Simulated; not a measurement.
PbI$_{2}$: computed properties

All numbers below come from an electronic-structure code, DFT PBE, scalar-relativistic, plane waves, PAW.

Plane waves to 420 eV, a k mesh through Γ of 8×8×4 on the computed 3-atom cell and Gaussian smearing (0.02 eV); no spin polarisation.

The structure is relaxed at this level of theory with its symmetry kept, and needn't be the ground state of this composition.

Space group C2/m (No. 12). a = 8.101 Å, b = 4.671 Å, c = 7.874 Å, α = 90.00°, β = 90.73°, γ = 90.00°
| atom | site | symmetry | x | y | z |
| --- | --- | --- | --- | --- | --- |
| Pb | 2a | 2/m | 0.0000 | 0.0000 | 0.0000 |
| I | 4i | m | 0.6639 | 0.0000 | 0.7638 |

```json
{
 "Space group": "C2/m (No. 12)",
 "Volume per atom": "49.65 Å³",
 "Formation energy from the elements' standard states (uncorrected)": "-0.674 eV/atom",
 "Kohn–Sham band gap": "2.43 eV",
 "Orbital (Löwdin) character of the top 1 eV of the valence band": "I 5p 94 %",
 "Orbital (Löwdin) character of the lowest 1 eV of the conduction band": "Pb 6p 75 %, I 5p 17 %, unprojected 4 %",
 "Bader charge by site (e)": "Pb (1 in the cell) 0.95, I (2 in the cell) -0.48"
}
```

Spin-orbit coupling is left out, which matters for the bands of heavy elements. The cell holds layers, chains or molecules and no dispersion correction was added, so their binding is poorly described.

The cell was relaxed from a distorted copy of a database structure. Kohn–Sham gaps at this level usually fall short of measured ones. Löwdin shares on free-atom orbitals overweight diffuse shells in the empty bands.

Wall time of the runs with 3 atoms in the input, where recorded: PBE single point, 2.8 min; PBE cell relaxation, 4.9 min. They ran on one thread of Arm Neoverse N1. Launch command: `dft run input.yaml --threads 1 --pin off --max-ram 2560MiB --backend cpu --events-out ev --progress --plain --runs-dir out`. This isn't a like-for-like benchmark. The hosts were shared, so the times are rough. The program was a development build.
